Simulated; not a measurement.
Computed with an electronic-structure code, DFT PBE, scalar-relativistic, plane waves, PAW. Cutoff 420 eV, Γ-centred meshes of about 0.25 Å⁻¹ or finer for metals and 0.3 Å⁻¹ for insulators (2π included), Gaussian smearing. No spin polarisation.

All energies are static (0 K, no zero-point motion).

Compare these two cells of Ir4Pt3, each relaxed at this level.

A. Space group Im-3m (No. 229), cubic, a = 6.149 Å. Around Ir lie 6 Pt at 2.66 Å and 6 Ir at 3.07 Å; Pt is surrounded by 8 Ir at 2.66 Å and 4 Pt at 3.07 Å.

B. Space group P-3m1 (No. 164), trigonal, a = 2.771 Å, c = 15.807 Å. Ir on its first site has 6 Pt at 2.74–2.81 Å and 6 Ir at 2.77 Å; Ir on its second site has 9 Ir at 2.67–2.77 Å and 3 Pt at 2.80 Å; around Pt on a site of symmetry 3m lie 6 Pt at 2.77 Å and 6 Ir at 2.80–2.81 Å; Pt on a site of symmetry -3m has 6 Ir at 2.74 Å and 6 Pt at 2.77 Å.

Problem. Which is lower in energy, and by how much?

Solution. B is lower, by 0.50 eV/atom. A has space group Im-3m (No. 229), 16.6 Å³/atom and no gap on its mesh; B has space group P-3m1 (No. 164), 15.0 Å³/atom and no gap. Counting all near atoms (those within 1.25 times the shortest distance at each site; a plus sign parts nearer from farther groups), A has Ir 6+6, Pt 8+4 and B has Ir 12, Pt 12. The denser one is the lower, and pressure would at first widen the difference. Even the lower one lies +0.11 eV/atom against the reference forms of the elements (uncorrected), so neither is stable at this level. Both come from trial cells of a structure search.

These runs have no spin–orbit coupling, which can matter for Ir and Pt. Trial moments fell under 0.15 μB along the way in Im-3m and P-3m1; another start might hold them. With atoms moved at random, B came back. A had no clear such test and can be a saddle point.

Wall times, where recorded: PBE single point (2 runs, 7 atoms), 13 to 16 s each on one thread; PBE cell relaxation (2 runs, 7 atoms), 58 to 90 s each on one thread; PBE phonon run, 22 min on 3 threads. They ran on Arm Neoverse V2. Launch command of the longest: `dft run input.yaml --threads 3 --pin off --max-ram 7680MiB --backend cpu --events-out ev --progress --plain --runs-dir out`. Each time covers all that its run computed. The hosts were shared, and the program was a development build.
